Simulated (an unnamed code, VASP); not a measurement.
# Cross-check of Al26N27 (V_Al) between VASP and the unnamed code, part 3 of 3

Wanted: the spread between two codes on one cell, functional and k mesh. Of the first pair: The cell is taken from a series of runs on this material, whose earlier steps may have relaxed, scaled, displaced or heated it; both programs get it as it stands.

VASP 6.6.1 and the unnamed code.

So far. Step 6 (VASP: single point, r2SCAN, pair 2): The run ends at a pressure of 32.57 GPa, with forces up to 0.22 eV/Å.

### Step 9. VASP: single point, r2SCAN, start cell, pair 3

Level of this step: r2SCAN; plane waves and PAW (Al, N) (VASP).

The same cell, functional, mesh and smearing now go to VASP, with its own data sets.

INCAR

```
SYSTEM = Al26N27
PREC = Accurate
ENCUT = 580
EDIFF = 1E-06
NELM = 120
ISMEAR = -1
SIGMA = 0.01
LREAL = Auto
ALGO = Normal
METAGGA = R2SCAN
LASPH = .TRUE.
NELECT = 214
NBANDS = 144
LORBIT = 11
LWAVE = .FALSE.
LCHARG = .FALSE.
ISIF = 2
ISYM = 0
GGA_COMPAT = .FALSE.
LMIXTAU = .TRUE.
NCORE = 2
```

POSCAR

```
Al26N27
1.0
    0.0000000000      6.3575641672      6.3575641672
    6.3575641672      0.0000000000      6.3575641672
    6.3575641672      6.3575641672      0.0000000000
Al N
26 27
Direct
    0.9941891267      0.0047433261      0.9989497550
    0.0056185827      0.9946030431      0.3339753157
    0.0014689588      0.0057798866      0.6629557939
    0.0022189316      0.3274414454      0.0046176490
    0.0009284216      0.3343237196      0.3269809703
    0.9975801267      0.3379842411      0.6615587966
    0.9946878240      0.6724544790      0.9996607978
    0.9935251932      0.6675898014      0.3374633655
    0.9947295066      0.6691585626      0.6645915619
    0.3379015836      0.9942564481      0.9986766944
    0.3309990972      0.0057655730      0.3286787117
    0.3298429154      0.9985556575      0.6733416113
    0.3380738980      0.3303717343      0.0029200649
    0.3340204588      0.3317200495      0.3283950339
    0.3295464969      0.3295730794      0.6720045426
    0.3380489671      0.6681702124      0.9938890117
    0.3393513527      0.6630948409      0.3343335504
    0.6672189833      0.0062147230      0.9964973220
    0.6687961597      0.0007761620      0.3370036768
    0.6620081826      0.0028499122      0.6636726565
    0.6682974624      0.3366004564      0.9932776141
    0.6717475259      0.3345775118      0.3274795103
    0.6731432649      0.3325713189      0.6625851331
    0.6700870629      0.6633684520      0.9955079494
    0.6631483205      0.6718464632      0.3357631860
    0.6718647878      0.6631765546      0.6690679619
    0.0810030361      0.0844917937      0.0787041997
    0.0776311472      0.0844686716      0.4219183526
    0.0893678750      0.0825279913      0.7497429636
    0.0879291165      0.4129737319      0.0865347145
    0.0773386610      0.4174711305      0.4168326784
    0.0868937356      0.4203546248      0.7442187567
    0.0796341943      0.7501229047      0.0805519986
    0.0886943466      0.7503482269      0.4109229465
    0.0827181584      0.7532625506      0.7438119185
    0.4186623100      0.0765369389      0.0860130524
    0.4102049828      0.0834935340      0.4201485710
    0.4193987555      0.0795538176      0.7460765437
    0.4167209218      0.4184693902      0.0770721281
    0.4229164550      0.4163120388      0.4120926555
    0.4129336222      0.4146808323      0.7491432056
    0.4193702069      0.7462015129      0.0883258093
    0.4197514850      0.7506400053      0.4100614530
    0.4104590109      0.7520178128      0.7543827123
    0.7514447946      0.0802608494      0.0890969379
    0.7527299567      0.0874514178      0.4158877410
    0.7537809095      0.0863690064      0.7493402150
    0.7448296038      0.4225317951      0.0824966900
    0.7443585901      0.4220241321      0.4176100202
    0.7483313381      0.4116217204      0.7557105793
    0.7452855961      0.7559170263      0.0841273459
    0.7444519435      0.7540921136      0.4148190928
    0.7466833012      0.7486090388      0.7480044047
```

KPOINTS

```
Points of the shifted mesh
1
Reciprocal
 0.2500000000  0.2500000000  0.2500000000 1
```

Potentials, in the order of the species: Al and N (PBE family, release 64).

Launch:

```bash
$ mpirun -np 8 vasp_std
```

Numbers of over 12 decimals in the logs are rounded to 6 here.

Log:

```text
[banner, memory and clock lines left out]
running    8 mpi-ranks, on    1 nodes
[...]
[... a notice as in an earlier step ...]

 LDA part: xc-table for (None), standard interpolation
 POSCAR, INCAR and KPOINTS ok, starting setup
[...]
entering main loop
       N       E                     dE             d eps       ncg     rms          rms(c)
DAV:   1     0.901189486910E+03    0.90119E+03   -0.11179E+05   288   0.153E+03
DAV:   2    -0.498764779140E+03   -0.14000E+04   -0.13344E+04   352   0.313E+02
DAV:   3    -0.603633253361E+03   -0.10487E+03   -0.10364E+03   336   0.939E+01
DAV:   4    -0.605257185271E+03   -0.16239E+01   -0.16184E+01   336   0.120E+01
DAV:   5    -0.605287535515E+03   -0.30350E-01   -0.30335E-01   352   0.156E+00BRMIX: very serious problems
 the old and the new charge density differ
 old charge density:   213.00000 new  214.00000
    0.491E+01
DAV:   6    -0.503810269698E+03    0.10148E+03   -0.26027E+02   328   0.354E+01    0.240E+01
DAV:   7    -0.484663065300E+03    0.19147E+02   -0.40212E+01   352   0.159E+01    0.159E+01
DAV:   8    -0.485341868260E+03   -0.67880E+00   -0.12613E+01   368   0.935E+00    0.120E+01
DAV:   9    -0.486167008289E+03   -0.82514E+00   -0.26902E+01   336   0.555E+00    0.100E+01
[...]
DAV:  55    -0.485217108660E+03    0.22605E-05   -0.50945E-06   200   0.396E-03    0.238E-02
DAV:  56    -0.485217107549E+03    0.11108E-05   -0.68701E-06   208   0.338E-03    0.972E-03
DAV:  57    -0.485217107534E+03    0.15229E-07   -0.32332E-07   168   0.185E-03
   1 F= -.48521711E+03 E0= -.48520328E+03  d E =-.276641E-01
```

From OUTCAR (step 9):

```text
  Total       83.9592144     83.4190577     84.3350125      2.8955582     -2.2696811      0.3146738
  in kB      261.7439767    260.0600310    262.9155322      9.0269416     -7.0757612      0.9809998
  external PRESSURE =     261.5731800 kB  Pullay stress =       0.0000000 kB

 POSITION                                       TOTAL-FORCE (eV/Angst)
 -----------------------------------------------------------------------------------
      6.38104     12.67151      6.35078        -1.626188      0.918528     -0.103282
      8.44652      2.15899      6.35897         0.330253     -0.593789      0.317378
      4.25153      4.22412      0.04608        -0.881024      2.031520     -0.601752
      2.11109      0.04346      2.09584         0.272875     -1.350530      1.386226
      4.20429      2.08471      2.13139         1.268403      0.256338     -1.041777
      6.35466     10.54808      8.49094        -0.136537      1.580554     -0.296089
     10.63058     12.67920     10.59896        -2.068780      0.267508      0.763501
      6.38969      8.46185     10.56065        -1.086580     -0.485647      1.149721
      8.47940     10.54924     10.57828        -0.410505      1.445140      1.741013
     12.67020      8.49738      8.46928         0.206505     -0.475498     -0.293320
      2.12625      4.19394      2.14100         0.285830      2.048863     -2.089967
     10.62919      6.37781      8.44538        -2.470014     -0.307126     -0.633545
      2.11892      2.16789      4.24969        -0.881888     -2.385801      0.436798
      4.19672      4.21135      4.23249         1.066717      0.403058      0.435338
[...]
-----------------------------------------------------------------------------------
    total drift:                                0.036367     -0.015405      0.017122

  FREE ENERGIE OF THE ION-ELECTRON SYSTEM (eV)
  ---------------------------------------------------
  free  energy   TOTEN  =      -485.2171075337 eV

  energy  without entropy=     -485.1894434012  energy(sigma->0) =     -485.20327547

[... 1 part as in an earlier step ...]

[... 1 further part left out ...]
[key lines of the parts left out:]
E-fermi :   7.6353
```

The run ends at a pressure of 26.16 GPa, with forces up to 4.1 eV/Å.

### Step 10. Differences

Forces on 10 of the 53 atoms, those with the largest forces and the largest differences (eV/Å; atoms numbered as in POSCAR):

```tsv
atom	unnamed code x, y, z	VASP x, y, z
Al11	0.285, 2.046, -2.076	0.286, 2.049, -2.090
Al12	-2.460, -0.300, -0.648	-2.470, -0.307, -0.634
Al13	-0.878, -2.379, 0.450	-0.882, -2.386, 0.437
Al16	0.435, -0.938, -1.215	0.456, -0.917, -1.232
Al23	1.632, -2.103, -0.976	1.642, -2.097, -0.979
Al26	0.113, -3.261, -2.421	0.099, -3.268, -2.427
N29	1.601, -1.755, -0.489	1.611, -1.775, -0.499
N41	-0.865, 2.181, -0.388	-0.869, 2.200, -0.383
N44	-0.456, 1.198, 1.942	-0.479, 1.195, 1.959
N50	-0.839, -0.521, 1.753	-0.852, -0.538, 1.774
```

The forces differ by 10 meV/Å r.m.s., which is 1.0 % of the r.m.s. force of 1.081 eV/Å (both taken over all components). The cell carries a charge of -1 e against a uniform background, so its pressure also hangs on how the neutralising background is counted, and in a defect's cell a gap may be the spacing between its levels.

### Step 11. Summary of results

* r.m.s. force difference (single point, r2SCAN, pair 1): 4.9 meV/Å
* r.m.s. force difference (single point, r2SCAN, pair 2): 9.4 meV/Å
* r.m.s. force difference (single point, r2SCAN, start cell, pair 3): 0.97 % of the r.m.s. force

In words: The r.m.s. force difference is 9.4 meV/Å (single point, r2SCAN, pair 2), within the 12 meV/Å picked in this series as the mark of a large difference. 1 further pair of this series is not shown here. How closely two codes agree says nothing of how well the functional describes the real material.

[Lines on the potential files, build, host, timing and source positions are cut from VASP's logs without a mark.]

[Logs are printed without paths, hosts, clocks, repeated set-up lines and the standing remarks that a program may print on its own settings, such as how far it seeks lower states.]

[Hosts, paths, dates, database ids (printed as entryN), source tags and the programs' standing remarks are cut or masked in the printed files.]

[VASP runs that did not converge can be left out without a line of their own.]
